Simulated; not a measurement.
# Is this Fe5CoGe6 stable against decomposition?

Computed with DFT PBE, scalar-relativistic, plane waves, PAW. All cells share a 420 eV cutoff and Γ-centred k meshes spaced at most about 0.3 Å⁻¹ (about 0.25 or finer for metals, 2π included). Spin is collinear in cells that carry moments; the others ran without spin or lost their moments.

Energies over the elements count from the elements' standard structures at the same level, with no fitted energy shifts.

All energies are static (0 K, no zero-point motion). The k mesh leaves some 4 meV/atom of noise in the energy of each metallic cell. Another magnetic order may lie lower.

The competitors are the elements and 22 reference phases of this chemical system (from databases or known types, among them Co2Ge, Co3Ge2, Co4Ge, CoGe, CoGe2, CoGe3, Fe13Co3, Fe13Ge3), relaxed at the same level; other known phases may be missing.

The candidate was reached from: Co/Fe ordered on a cell of FeGe.

```
CELL_PARAMETERS angstrom
4.02560 0.00000 0.00000
0.00000 4.93627 0.00000
0.00000 0.00000 8.65811
ATOMIC_POSITIONS crystal
Co 0.00000 0.50000 0.00000
Ge 0.00000 0.00000 0.00000
Ge 0.00000 0.50000 0.50000
Ge 0.50000 0.00000 0.33091
Ge 0.50000 0.50000 0.83609
Ge 0.50000 0.50000 0.16391
Ge 0.50000 0.00000 0.66909
Fe 0.00000 0.00000 0.50000
Fe 0.00000 0.25075 0.25366
Fe 0.00000 0.74925 0.74634
Fe 0.00000 0.74925 0.25366
Fe 0.00000 0.25075 0.74634
```

The lowest competing mixture at this composition:

```csv
phase,space group,source,share of atoms,ΔE_f (eV/atom)
CoGe,C2/m (No. 12),Materials Project,0.1667,-0.205
FeGe,P6/mmm (No. 191),Materials Project,0.8333,-0.122
```

Problem. What are the hull's energy here, the candidate's formation energy and its margin?

Solution. The hull lies at -0.136 eV/atom, the weighted sum of the last column. The candidate has -0.126 eV/atom, which is 10 meV/atom above it. The candidate matches no cell in the subsets of the Crystallography Open Database and the Materials Project at hand. Such a margin is small enough for a metastable phase. Whether it is a true minimum wasn't tested by phonons. It carries parallel moments up to 1.5 μB.
